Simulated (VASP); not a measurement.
Runs of VASP 6.6.1 on HfC. Symmetry: P6_3mc, No. 186, hexagonal system. The conventional cell has a = 3.891 Å, b = 3.891 Å, c = 6.337 Å, α = 90.00°, β = 90.00°, γ = 120.00°. Hf (site symmetry 3m) is surrounded by 4 C at 2.34 to 2.39 Å. C (site symmetry 3m) is surrounded by 4 Hf at 2.34 to 2.39 Å. The cell was built by a generator and needn't be a form met in nature.

```csv
task,level,cell,cutoff (eV),smearing,other keys,gap on the mesh (eV),pressure (GPa),largest force (eV/Å)
core levels,PBEsol+rVV10,"atoms moved at random, drawn with an rms of 0.02 Å",520,tetrahedron,ALGO = Fast; EDIFF = 1e-08; ISMEAR = -5; SIGMA = 0.2,0.99,-28.9,0.54
single point,PBE,as given,520,fermi-dirac 0.05 eV,-,1.06,-25.9,(a)
relaxation of cell and atoms,PBE,relaxed,600,gaussian 0.05 eV,-,none,0.1,-
relaxation of the atoms,PBEsol,atoms relaxed,520,gaussian 0.05 eV,-,1.07,-28.6,0.01
```

Alike in all rows: potentials or basis VASP PAW PBE potentials, release 64 (Hf_pv, C); no spin polarisation; k mesh 8 × 8 × 4.

**Question.** Estimate the missing entries.

**Answer.** (a) 0.47.

Caveats: spin-orbit coupling is left out, which moves the levels of the heavy elements (some runs); the PAW data sets were made with another functional, which shifts forces and pressure a little (some runs); so large a pressure means that the cell lies far from this level's equilibrium, or that cutoff or potentials fall short (some runs); the pressure on the cell as given is tens of GPa (some runs).

A k mesh can miss the band edges, and the runs leave out spin-orbit coupling on Hf.

A gap of «none» marks a metal or a gap under the smearing width.

Timing: 4 timed runs behind this (inputs of 4 atoms) needed 28 s to 5 min of wall time each, on one MPI rank of Intel Xeon 6975P-C (Granite Rapids). Among them: PBE single point, 28 s; PBEsol relaxation, 47 s; PBE cell relaxation, 5 min. Launch command: `mpirun -np 1 vasp_std > vasp.out`. Each time covers all that its run computed. The hosts were shared, so the times are rough.
